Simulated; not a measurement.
**Polymorphs of Ge3SbSe**

Method: DFT PBE, scalar-relativistic, plane waves, PAW. Settings: cutoff 420 eV, Γ-centred meshes spaced at most about 0.3 Å⁻¹, and about 0.25 Å⁻¹ or finer for metals (2π included), Gaussian smearing. No spin polarisation.

Energies over the elements count from the elements' standard structures at the same level, with no fitted energy shifts.

These are static total energies at zero pressure. Only the structures computed here compete, so a lower one can exist. Spin–orbit coupling, which can matter for Sb, is left out. The reference form of Se is held partly by dispersion forces, which this level lacks.

Invented guesses were relaxed alike, and ends that match in structure were merged. ΔE counts from the first row. Coordination counts Ge or Sb atoms around Se (for each partner element, those within 1.25 times its shortest distance or 1.15 times the sum of covalent radii, where it is the nearest in units of that sum or under 1.3; a plus sign parts groups by distance over the sum of covalent radii; the shortest distance is added where it exceeds 1.18 times the sum of covalent radii). The ends were matched against large subsets of the Crystallography Open Database and the Materials Project, so a missing match doesn't prove that a structure is unreported.

```csv
#,reached from,type and space group,atoms,Å³/atom,coordination,ΔE (meV/atom),gap on mesh (eV),in databases
1,LaMoN3 type (P4mm),P4mm (No. 99),5,26.9,Se 1+4,0,0.00,no match
2,random cell,P-6m2 (No. 187),5,24.5,Se 6,72,0.00,no match
3,Gd3SnC type (Pm-3m),"antiperovskite, Pm-3m (No. 221)",5,27.4,Se 6,329,0.00,no match
4,random cell,Cmmm (No. 65),5,32.5,Se 6,376,0.00,no match
5,random cell,P4/mmm (No. 123),5,26.8,Se 4 from 3.4 Å,443,0.00,no match
6,Ca3SnO type (Pm-3m),"antiperovskite, Pm-3m (No. 221)",5,31.0,Se 12 from 3.8 Å,671,0.00,no match
```

The lowest: Space group P4mm (No. 99), tetragonal, a = 4.768 Å, c = 5.919 Å. Around Ge on a site of symmetry 2mm lie 2 Se at 2.90 Å, 2 Sb at 2.92 Å, 2 Ge at 2.95 Å and 4 Ge at 3.37 Å; Ge on a site of symmetry 4mm has 1 Se at 2.53 Å, 4 Ge at 2.95 Å, 4 Sb at 3.37 Å and 1 Se at 3.39 Å; around Sb lie 4 Ge at 2.92 Å and 4 Ge at 3.37 Å; around Se lie 1 Ge at 2.53 Å and 4 Ge at 2.90 Å. Its energy over the elements is +0.26 eV/atom. The separate elements lie lower, so it is unstable against them. An observed structure of this formula, if there is one, may be missing.

```cif
data_structure
_symmetry_space_group_name_H-M 'P 1'
_symmetry_Int_Tables_number 1
_cell_length_a 4.7679
_cell_length_b 4.7679
_cell_length_c 5.9186
_cell_angle_alpha 90.000
_cell_angle_beta 90.000
_cell_angle_gamma 90.000
_cell_volume 134.55
loop_
_atom_site_label
_atom_site_type_symbol
_atom_site_fract_x
_atom_site_fract_y
_atom_site_fract_z
_atom_site_occupancy
Ge1 Ge 0.00000 0.50000 0.60664 1
Ge2 Ge 0.00000 0.00000 0.31417 1
Ge3 Ge 0.50000 0.00000 0.60664 1
Sb1 Sb 0.50000 0.50000 0.32263 1
Se1 Se 0.00000 0.00000 0.88621 1
```

The second: Space group P-6m2 (No. 187), hexagonal, a = 5.038 Å, c = 5.571 Å. Ge on its first site has 2 Sb at 2.79 Å and 3 Ge at 2.91 Å; Ge on its second site is surrounded by 2 Ge at 2.79 Å, 3 Se at 2.91 Å and 3 Sb at 2.91 Å; Sb has 5 Ge at 2.79–2.91 Å and 3 Se at 2.91 Å; Se is surrounded by 3 Ge at 2.91 Å and 3 Sb at 2.91 Å; 1 more site not described. Counting Ge or Sb atoms around Se, the first has Se 1+4 and the second has Se 6. Cells relaxed within their symmetry can be saddle points.

```cif
data_structure
_symmetry_space_group_name_H-M 'P-6m2'
_symmetry_Int_Tables_number 187
_cell_length_a 5.0382
_cell_length_b 5.0382
_cell_length_c 5.5711
_cell_angle_alpha 90.000
_cell_angle_beta 90.000
_cell_angle_gamma 120.000
_cell_volume 122.47
loop_
_atom_site_label
_atom_site_type_symbol
_atom_site_symmetry_multiplicity
_atom_site_Wyckoff_symbol
_atom_site_fract_x
_atom_site_fract_y
_atom_site_fract_z
_atom_site_occupancy
Ge1 Ge 1 a 0.00000 0.00000 0.00000 1
Ge2 Ge 1 d 0.33333 0.66667 0.50000 1
Ge3 Ge 1 c 0.33333 0.66667 0.00000 1
Sb1 Sb 1 b 0.00000 0.00000 0.50000 1
Se1 Se 1 f 0.66667 0.33333 0.50000 1
```

Some types were kept out of the candidates beforehand, so the set may lack a known form.
